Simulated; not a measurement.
Relaxing caesium (dhcp)

Method: DFT, revPBE, plane waves (420 eV) with PAW, scalar-relativistic. The PAW files were generated under PBE, with cores re-solved for the functional.

k-point mesh 7×7×2, Fermi-Dirac smearing 0.1 eV, no spin polarisation. Cell and atoms relax.

Starting structure:

```yaml
crystal:
  lattice:
    - [5.385475234, 0.0, 0.0]
    - [-2.692737617, 4.6639583641, 0.0]
    - [0.0, 0.0, 17.5889621141]
  atoms:
    - { symbol: Cs, position: [0.0, 0.0, 0.0] }
    - { symbol: Cs, position: [0.0, 0.0, 0.5] }
    - { symbol: Cs, position: [0.3333333333, 0.6666666667, 0.25] }
    - { symbol: Cs, position: [0.6666666667, 0.3333333333, 0.75] }
hamiltonian:
  xc: revpbe
  pseudopotentials:
    kind: paw
    paw:
      Cs: "pseudopotentials/Cs.paw"
basis:
  ecutwfc: 420
  fft_grid_basis: typed
kpoints:
  mp_grid: { grid: [7, 7, 2], shift: [0, 0, 0] }
magnetization:
  spin_polarized: false
scf:
  occupations: { method: fermi_dirac, width: 0.1 }
relax:
  max_steps: 60
  f_tol: 0.01
  cell: {}
```

Task: The pressure at the start is 0.3 GPa. By how much does the volume change?

Result: From 110.45 to 129.10 Å³ per atom, 16.9 %. The final cell has a = 5.664 Å, c = 18.589 Å (c/a = 3.282).

Task: How much energy does the relaxation gain?

Result: 18.4 meV per atom.

Path of the relaxation (the plane waves are chosen anew near the end, which can shift the energy a little):

```csv
step,E − E(final) (meV/atom),V (Å³/atom),P (GPa),max force (eV/Å)
0,18.39,110.448,0.34,0.000
1,15.21,112.013,0.31,0.000
2,0.42,126.695,0.04,0.000
3,0.09,129.104,0.01,0.000
4,0.00,129.104,0.01,0.000
```

Time and hardware: the revPBE relaxation behind this (4 atoms in its input) took 29 s of wall time on 2 threads of Arm Neoverse V1. The host was shared, so the time is rough. The program was a development build.
